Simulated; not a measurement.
## TaP under changes of volume

One of the cells (18.262 Å³/atom); the others are scaled copies at fixed shape and fractional positions:

```
CELL_PARAMETERS angstrom
2.91870 0.00000 0.00000
-1.45935 2.52767 0.00000
0.00000 0.00000 4.95067
ATOMIC_POSITIONS crystal
Ta 0.00000 0.00000 0.50000
P 0.00000 0.00000 0.00000
```

The cell was built by a generator and needn't be a form met in nature.

```yaml
Program: an electronic-structure code
Functional: PBE
Potentials_or_basis: all-electron LAPW, scalar-relativistic
Cutoff: 297 eV (chosen from the basis error)
Basis_error_allowed: 0.0005 eV/atom
k_mesh: 10 × 10 × 6
Occupations: fermi-dirac, width 0.05 eV
Spin: no spin polarisation
```

```tsv
volume (Å³/atom)	energy over the lowest point (meV/atom)	pressure (GPa)
17.166	28.40	9.1
17.531	11.67	5.7
17.897	2.42	2.5
18.262	0.00	-0.3
18.627	?	?
18.992	13.19	-5.2
19.358	27.68	-7.4
```

Q: What does the run at 18.627 Å³/atom give?

A: Energy over the lowest point 3.78 meV/atom; pressure -2.9 GPa.

Worked out: A Birch-Murnaghan fit of order 3 (a polynomial in V^(-2/3)) to the other rows has its minimum at 18.22 Å³/atom with B0 = V·E''(V) = 137 GPa and B' = 3.9 at fixed shape and positions, which overstates the stiffness. It gives 3.79 meV/atom at 18.627 Å³/atom, against the run's 3.78, and -dE/dV = -2.9 GPa, against -2.9.

Energies are extrapolated to zero smearing.

Cost: 7 timed runs behind this (PBE single point; inputs of 2 atoms) took 17 to 18 s of wall time each (median 17 s), on one thread of Arm Neoverse V2. Launch command: `dft run input.yaml --threads 1 --pin off --max-ram 3072MiB --backend cpu --events-out ev --progress --plain --runs-dir out`. The hosts were shared, and the program was a development build.
